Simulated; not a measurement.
Trial structure of Ti4NO3, not yet relaxed:

```cif
data_structure
_symmetry_space_group_name_H-M 'P 1'
_symmetry_Int_Tables_number 1
_cell_length_a 2.9452
_cell_length_b 2.9452
_cell_length_c 12.5843
_cell_angle_alpha 90.000
_cell_angle_beta 90.000
_cell_angle_gamma 120.000
_cell_volume 94.53
loop_
_atom_site_label
_atom_site_type_symbol
_atom_site_fract_x
_atom_site_fract_y
_atom_site_fract_z
_atom_site_occupancy
Ti1 Ti 0.66667 0.33333 0.87500 1
Ti2 Ti 0.66667 0.33333 0.12500 1
Ti3 Ti 0.66667 0.33333 0.37500 1
Ti4 Ti 0.66667 0.33333 0.62500 1
N1 N 0.00000 0.00000 0.50000 1
O1 O 0.00000 0.00000 0.00000 1
O2 O 0.00000 0.00000 0.25000 1
O3 O 0.00000 0.00000 0.75000 1
```

All numbers below come from DFT PBE, scalar-relativistic, plane waves, PAW. Settings: cutoff 420 eV, Γ-centred mesh 6×6×2 on the computed 8-atom cell, Gaussian smearing of 0.10 eV; collinear spin from starting moments 1.0 1.0 -1.0 -1.0 0.0 0.0 0.0 0.0 μB.

Energies over the elements count from the elements' standard structures at the same level (N₂, O₂ as molecules), with no fitted energy shifts.

Q: What does a single point on this coarse mesh give?

A: The pressure is -30.3 GPa (the mean over three directions, positive in compression), the largest force is 2.00 eV/Å, and the energy is −1.88 eV/atom against the elements. The shortest distance is 2.32 Å.

Q: Is it a good guess?

A: A rough one: relaxing gains about 0.32 eV/atom (the start's value is from the coarse mesh, so the gain is rough) in 15 ionic steps and ends at −2.20 eV/atom on the finer mesh. The symmetry stays P-6m2 (No. 187). The volume per atom shrinks by 17.1 %, from 11.8 to 9.8 Å³. The shortest distance goes from 2.32 Å (Ti–N and Ti–O) to 2.11 Å (Ti–N). Conventional cell: a = 2.850 Å, c = 11.151 Å. Ti on its first site has 6 O at 2.15–2.17 Å and 8 Ti at 2.82–2.85 Å; N has 6 Ti at 2.11 Å; O on a site of symmetry -6m2 has 6 Ti at 2.17 Å; 2 more sites not described.

The last run used collinear spin, an 18×18×4 mesh (in the run's order of axes) for its 8-atom cell and Gaussian smearing of 0.10 eV. The relaxation can't lower the symmetry of the start, and the grade says only how near the guess is to its own end. Symmetry constrained the relaxation, so the result can be a saddle point.

Wall time of the runs with 8 atoms in the input, where recorded: PBE single point, 39 s; PBE cell relaxation (2 runs), 4 to 20 min each. They ran on one thread of Intel Xeon at 2.5 GHz (Skylake/Cascade Lake). Launch command: `dft run input.yaml --threads 1 --pin off --max-ram 2560MiB --backend cpu --events-out ev --progress --plain --runs-dir out`. Each time covers all that its run computed. The hosts were shared with other jobs. The program was a development build.
